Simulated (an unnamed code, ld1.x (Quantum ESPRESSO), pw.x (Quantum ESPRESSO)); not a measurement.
**Equation-of-state test of one RRKJ potential (magnesium)**

* Element: Mg (Z = 12)
* Generator: ld1.x (Quantum ESPRESSO) 7.5
* Type: norm-conserving RRKJ (Kleinman–Bylander form)
* Functional: PBE
* Relativity: scalar-relativistic
* Frozen core: [Ne]
* Valence charge: 2
* Reference configuration: 3s1 3p0 (charge +1)
* Partial waves: 3p (bound, empty): rc 3.05 bohr; 3s (bound): rc 2.15 bohr
* Local potential: the s channel
* Core correction: none
* rho0: 0.001

Atomic tests: cutoffs needed: 6 Ry and 18 Ry (the cutoffs (Ry, on a coarse ladder) from which the occupation-weighted sum of valence levels, in a spherical-Bessel basis at the reference potential, stays within 10 and 1 mRy of its value at 400 Ry); ghost test: no extra level below or beside the all-electron valence levels (p, s, d, f tested) (spherical-Bessel basis up to 400 Ry, 20 bohr box); largest excitation error: +54 meV (all-electron minus pseudo) for 3s0 3p1, out of 5 test configurations.

Crystal test: sc Mg in pw.x 7.5, no spin, 11³ k-points, Fermi–Dirac smearing 0.01 Ry, cutoffs 35/140 Ry. The reference is all-electron LAPW (unnamed code) with the same functional, mesh and smearing; V0 and B0 come from Birch–Murnaghan fits to the pressures at five volumes. Errors are pseudo minus all-electron; Δ is the rms difference of the E(V) curves that follow from these fits, minima aligned, over ±6 % about the mean V0. Mesh and smearing are coarse, so the numbers serve the comparison and aren't converged zero-temperature values; the lattice is a test structure that the element need not adopt.

```json
{"V (Å³/atom)": "26.402", "P all-electron (GPa)": "1.08", "P pseudo (GPa)": "1.93"}
{"V (Å³/atom)": "27.097", "P all-electron (GPa)": "0.42", "P pseudo (GPa)": "1.21"}
{"V (Å³/atom)": "27.792", "P all-electron (GPa)": "-0.17", "P pseudo (GPa)": "0.56"}
{"V (Å³/atom)": "28.487", "P all-electron (GPa)": "-0.69", "P pseudo (GPa)": "-0.01"}
{"V (Å³/atom)": "29.182", "P all-electron (GPa)": "-1.14", "P pseudo (GPa)": "-0.51"}
```

All-electron: a0 = 3.021 Å (V0 = 27.58 Å³/atom), B0 = 22.7 GPa.

Pseudopotential: mean pressure error (GPa): +0.74; a0 (Å): 3.054; a0 error (%): +1.07; B0 error (%): -3.2; Δ (meV/atom): 4.4. The largest radius (3.05 bohr) exceeds half the bond length (2.86 bohr), so the spheres overlap, which is one possible source of error among others. This is a poor potential for the solid.

Question: At the middle volume, how do free energy and pressure move when the wave cutoff is lowered (ecutrho kept at four times it)?

Answer:

| cutoff (Ry) | shift of F (meV/atom) | shift of P (GPa) |
| --- | --- | --- |
| 16 | +17.0 | -0.11 |
| 21 | +6.9 | -0.11 |
| 28 | +0.7 | -0.01 |

The run at the middle volume (56 k-points, 7 iterations) took about 3.1 s on one core of a shared host (Neoverse-V1, 32 threads, 247 GiB, load 21).
